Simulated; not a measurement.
**MgSe: the band gap up the ladder of functionals**

An exercise on one series of results from a longer session: the logs are not shown, and one member is left open.

Program: an electronic-structure code. PAW datasets, plane waves. Note: simulated data, non-magnetic, for a generated structure that need not be the stable one.

## The structure to begin with

The cell was relaxed beforehand with r2SCAN.

The symmetry is P6_3/mmc (No. 194, hexagonal); conventional cell a = 3.846 Å, c = 6.416 Å, 20.55 Å³ an atom. Mg has 6 Se at 2.74 Å; Se has 6 Mg at 2.74 Å.

As a file:

```
CELL_PARAMETERS angstrom
3.84606 0.00000 0.00000
-1.92303 3.33078 0.00000
0.00000 0.00000 6.41594
ATOMIC_POSITIONS crystal
Mg 0.00000 0.00000 0.00000
Mg 0.00000 0.00000 0.50000
Se 0.33333 0.66667 0.25000
Se 0.66667 0.33333 0.75000
```

Set-up of the first run:

Input file input.yaml:

```yaml
crystal:
  lattice:
    - [3.8460567999, 0.0, 0.0]
    - [-1.9230284, 3.3307828931, 0.0]
    - [0.0, 0.0, 6.4159409279]
  atoms:
    - { symbol: Mg, position: [0.0, 0.0, 0.0] }
    - { symbol: Mg, position: [0.0, 0.0, 0.5] }
    - { symbol: Se, position: [0.3333333333, 0.6666666667, 0.25] }
    - { symbol: Se, position: [0.6666666667, 0.3333333333, 0.75] }
kpoints:
  mp_grid: { grid: [12, 12, 4] }
  band_path:
    path:
      - [[0.0, 0.0, 0.0], [0.5, 2.364835121066e-17, -2.082836019213e-34], [0.3333333333333, 0.3333333333333, -2.052006619488e-34], [0.0, 0.0, 0.0], [-7.422722917349e-51, 5.592957589547e-51, 0.5], [0.5, 2.364835121066e-17, 0.5], [0.3333333333333, 0.3333333333333, 0.5], [-7.422722917349e-51, 5.592957589547e-51, 0.5]]
      - [[0.5, 2.364835121066e-17, 0.5], [0.5, 2.364835121066e-17, -2.082836019213e-34]]
      - [[0.3333333333333, 0.3333333333333, 0.5], [0.3333333333333, 0.3333333333333, -2.052006619488e-34]]
    npoints: 10
hamiltonian:
  xc: pbe
scf:
  occupations: { method: fermi_dirac, width: 0.02 }
  n_extra_bands: 5
output:
  forces: true
  stress: true
  eigenvalues: true
  write_density: true
  write_potential: true
  elf: true
  volumetric_format: npy
```

Run with:

```bash
> dft run input.yaml --threads 2 --pin off --max-ram 2211MiB --backend cpu --events-out ev --progress --plain --runs-dir out
```

Steps of the session up to this table: Band structure with PBE; r2SCAN at the same geometry; Single point with HSE06; PBE+SOC; PBE0; LDA; Quasiparticle levels, G0W0@PBE; G0W0 on PBE; DDH-PBE0 at the same geometry; HSE06+SOC; Single point with r2SCAN0; Single point with LC-ωPBE.

One table of the session follows, with a row left open; its other results are not shown here.

```
                     level  gap (eV)
                       PBE      2.38
                    r2SCAN      3.13
                     HSE06      3.35
                   PBE+SOC      2.24
                      PBE0         ?
                       LDA      2.15
G0W0@PBE (245 empty bands)      3.58
G0W0@PBE (609 empty bands)      3.68
                  DDH-PBE0      3.35
                 HSE06+SOC      3.21
                   r2SCAN0      4.49
                   LC-ωPBE      8.13
```

Q: Estimate the row for PBE0 from the others.

As computed: gap (eV): 4.03. In the column «gap (eV)» it lies between G0W0@PBE (609 empty bands) (3.68) and r2SCAN0 (4.49).

Meshes: PBE 12×12×4, r2SCAN 12×12×4, HSE06 6×6×4, PBE+SOC 12×12×4, PBE0 6×6×4, LDA 12×12×4, DDH-PBE0 6×6×4, HSE06+SOC 6×6×2, r2SCAN0 6×6×4, LC-ωPBE 6×6×4.

LDA gives the least gap, 2.15 eV, and LC-ωPBE the largest, 8.13 eV. PBE reaches 65 % of the G0W0@PBE value, and r2SCAN 85 %. PBE0 lies 0.68 eV above HSE06, which differs from it by screening the long-range exchange. The levels disagree on whether the gap is direct. G0W0 values are finite-basis, finite-mesh values.

Limits of these values: Warnings in the runs' records: stress scf threshold loose, stress exchange threshold loose.

Cost: 12 timed runs behind this (inputs of 4 atoms) took 4.3 s to 21 min of wall time each (median 1.9 min), on 2 threads of Arm Neoverse V1. Of these: LDA single point, 4.3 s; PBE band structure, 6.7 s; r2SCAN single point, 12 s; PBE0 single point, 1.9 min; HSE06 single point, 1.9 min; r2SCAN0 single point, 2.3 min. The times give a sense of scale, and aren't a controlled comparison. The hosts were shared, so the times are rough. The program was a development build.
